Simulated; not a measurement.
# LaZn (CsCl type): zero-pressure volume and bulk modulus with rPW86-PBE + rVV10

One table from this session's results is given with a row withheld; the runs are named, their logs left out.

Program: an electronic-structure code. Level of theory: DFT rPW86-PBE + rVV10, scalar-relativistic, plane waves, PAW. These are calculated values, not measurements.

1 further run of the same task is left out (it didn't finish).

**The structure to begin with**

The structure is cubic, space group Pm-3m (No. 221). Conventional cell: a = 3.750 Å, b = 3.750 Å, c = 3.750 Å, α = 90.00°, β = 90.00°, γ = 90.00°. Around La (site symmetry m-3m) lie 8 Zn at 3.25 Å. Zn (site symmetry m-3m) is surrounded by 8 La at 3.25 Å.

As a file:

```cif
data_structure
_symmetry_space_group_name_H-M 'Pm-3m'
_symmetry_Int_Tables_number 221
_cell_length_a 3.7500
_cell_length_b 3.7500
_cell_length_c 3.7500
_cell_angle_alpha 90.000
_cell_angle_beta 90.000
_cell_angle_gamma 90.000
_cell_volume 52.73
loop_
_atom_site_label
_atom_site_type_symbol
_atom_site_symmetry_multiplicity
_atom_site_Wyckoff_symbol
_atom_site_fract_x
_atom_site_fract_y
_atom_site_fract_z
_atom_site_occupancy
La1 La 1 a 0.00000 0.00000 0.00000 1
Zn1 Zn 1 b 0.50000 0.50000 0.50000 1
```

At PBE, an earlier run found 0.65 GPa for this cell of 26.367 Å³/atom (8×8×8 mesh), no gap.

The first run:

File input.yaml:

```yaml
crystal:
  lattice:
    - [3.7500005926, 0.0, 0.0]
    - [0.0, 3.7500005926, 0.0]
    - [0.0, 0.0, 3.7500005926]
  atoms:
    - { symbol: La, position: [0.0, 0.0, 0.0] }
    - { symbol: Zn, position: [0.5, 0.5, 0.5] }
basis:
  ecutwfc: 420
  ecutrho_ratio: 4
kpoints:
  mp_grid: { grid: [8, 8, 8] }
hamiltonian:
  xc: { exchange: rpw86, correlation: pbe }
  dispersion: rvv10
scf:
  occupations: { method: gaussian, width: 0.05 }
output:
  forces: true
  stress: true
  eigenvalues: true
```

Run with:

```
$ dft run input.yaml --threads 4 --pin off --max-ram 6144MiB --backend cpu --events-out ev --progress --plain --runs-dir out
```

Among the steps run: At the given cell; Stepping to 26.569 Å³/atom; Stepping to 26.969 Å³/atom; Volume × 0.98 of the new zero; Volume × 1.02 of the new zero; Volume × 0.96 of the new zero; Volume × 1.04 of the new zero.

One of the session's tables, all rows but one given; the rest of the session is left out.

It belongs to the step «Energy and pressure against volume». 

| volume (Å³/atom) | energy (meV/atom) | pressure (GPa) |
| --- | --- | --- |
| 25.890 | 6.92 | 2.16 |
| 26.429 | ? | ? |
| 26.969 | 0.00 | 0.00 |
| 27.508 | 1.63 | -0.93 |
| 28.048 | 6.21 | -1.77 |

Q: Estimate the row for volume (Å³/atom) = 26.429 from the others.

Worked estimate for «energy (meV/atom)». A straight line through the neighbours (25.890, 6.92) and (26.969, 0.00) gives 6.92 + (0.00 − 6.92) × (26.429 − 25.890) / (26.969 − 25.890) = 3.46; a parabola fitted to 3 rows on both sides gives 1.77.

**Answer.** energy (meV/atom): 1.65; pressure (GPa): 1.02. In «energy (meV/atom)» the line misses by +1.81 and the parabola by +0.12.

Time and hardware: 8 of the runs behind this (inputs of 2 atoms) needed 0.53 to 0.83 s of wall time each (median 0.81 s), on 4 threads of Arm Neoverse V2. Of these: PBE single point, 0.53 s. The hosts were shared, so the times are rough. The program was a development build.
